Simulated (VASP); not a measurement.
## BAs: single point with HSE06

Crystal: BAs.

```
B As
1.0
     0.01973    2.39187    2.39187
     2.39187    0.01973    2.39187
     2.41160    2.41160    0.00000
B As
1 1
Direct
  0.00067 0.00067 0.99933
  0.24933 0.24933 0.25067
```

The cell was built by a generator and needn't be a form met in nature.

The cell isn't the ideal one: shear_xy strain +1.7%.

```
Program                            : VASP 6.6.1
Task                               : single point
Functional                         : HSE06
Potentials or basis                : VASP PAW PBE potentials, release 64 (B, As)
Cutoff                             : 520 eV
k mesh                             : 6 × 6 × 6
Occupations                        : gaussian, width 0.01 eV
Spin                               : no spin polarisation
Dipole correction                  : no
Exchange at q = 0                  : truncated
Grid for exact exchange (PRECFOCK) : Normal
Screening parameter                : 0.2079 1/A
Further INCAR settings             : ALGO = Normal; EDIFF = 1e-07; NBANDS = 11
```

The pressure is -1.1 GPa and the largest force is 0.005 eV/Å. The band gap on the k mesh is 1.87 eV, indirect (least direct gap 3.91 eV).

Forces on the atoms (eV/Å):
```
B    0.000  0.000  0.005
As   0.000  0.000 -0.005
```

Stress tensor (GPa, compression positive):
```
-1.12 -2.61  0.00
-2.61 -1.12  0.00
 0.00  0.00 -1.17
```

Levels at points of the mesh, in eV from the valence-band top:
```
           k point  band 1  band 2  band 3  band 4  band 5  band 6  band 7  band 8
(0.00, 0.00, 0.00)  -16.98   -0.12   -0.07    0.00    3.91    4.02    4.18    5.79
(0.50, 0.00, 0.00)  -13.73   -9.72   -2.11   -2.09    3.35    5.53    5.64    9.89
(0.50, 0.50, 0.00)  -12.30   -9.52   -4.63   -4.37    1.87    2.24   12.79   12.88
(0.00, 0.00, 0.50)  -13.86   -9.73   -2.00   -1.97    3.59    5.62    5.73   10.00
(0.50, 0.00, 0.50)  -12.30   -9.52   -4.50   -4.50    2.02    2.09   12.80   12.83
```

Run time: 15 min on 1 thread of Intel(R) Xeon(R) Platinum 8488C (Sapphire Rapids), on a shared host, peak memory 0.27 GiB.

Caveat: the PAW data sets were made with another functional, which shifts forces and pressure a little. A k mesh can miss the band edges.
